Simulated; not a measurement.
The calculation used DFT PBE, scalar-relativistic, plane waves, PAW. Cutoff 420 eV, Γ-centred meshes of about 0.25 Å⁻¹ or finer for metals and 0.3 Å⁻¹ for insulators (2π included), Gaussian smearing. No spin polarisation.

Relaxed structures of AlC, with energies over the first row. Coordination counts C atoms around Al (those within 1.25 times the shortest such distance or 1.15 times the sum of covalent radii, 1.27 where that leaves under three; a plus sign parts nearer from farther groups; the shortest distance is added where it exceeds 1.18 times the sum of covalent radii).

| # | form | sites | V (Å³/atom) | coordination | ΔE (meV/atom) |
| --- | --- | --- | --- | --- | --- |
| 1 | P-3m1 | Al 2d; C 2d | 15.5 | Al 4+9 from 4.2 Å | 0 |
| 2 | P-3m1 | Al 2d; C 2c | 12.2 | Al 3 | 74 |

A further structure, relaxed alike:

```
CELL_PARAMETERS angstrom
3.08649 0.00000 0.00000
-1.54324 2.67298 0.00000
0.00000 0.00000 11.89810
ATOMIC_POSITIONS crystal
Al 0.66667 0.33333 0.39794
Al 0.66667 0.33333 0.10206
Al 0.33333 0.66667 0.89794
Al 0.33333 0.66667 0.60206
C 0.33333 0.66667 0.30605
C 0.33333 0.66667 0.19395
C 0.66667 0.33333 0.80605
C 0.66667 0.33333 0.69395
```

Task: Place it among the others.

Result: It is the highest, 134 meV/atom above row 1, with space group P6_3/mmc (No. 194) and 12.3 Å³/atom. Counting C atoms around Al, this cell has Al 3 and row 1 has Al 4+9 from 4.2 Å. This cell holds C–C pairs (shortest 1.33 Å); row 1 holds C–C nets (shortest 1.48 Å). Al has 3 C at 2.09 Å; C is surrounded by 1 C at 1.33 Å and 3 Al at 2.09 Å.

Even the lowest cell shown lies +0.28 eV/atom against the elements' standard structures at this level. No dispersion correction is applied, so the spacing and binding between layers, chains or molecules are poorly described (P-3m1 at 15.5 Å³/atom), and this can change margins and order among such cells. Trial moments fell under 0.15 μB along the way in P-3m1 and P6_3/mmc; another start might hold them. Row 1 has imaginary phonons (to 60i cm⁻¹), so it is a saddle point at this level. A kick in its own cell came back all the same. With atoms moved at random, row 2 came back. The further cell had no clear such test and can be a saddle point. Some candidate types were left out of the draw beforehand, so a known form may be missing.

Wall times, where recorded: PBE single point (6 runs, 4 to 8 atoms), 4 to 8.9 s each on one thread; PBE cell relaxation (3 runs, 4 to 8 atoms), 14 to 55 s each on one thread; PBE phonon run, 2.3 min on 3 threads. They ran on Arm Neoverse V1. Launch command of the longest: `dft run input.yaml --threads 3 --pin off --max-ram 7680MiB --backend cpu --events-out ev --progress --plain --runs-dir out`. The times give a sense of scale, and aren't a controlled comparison. The hosts were shared, so the times are rough. The program was a development build.
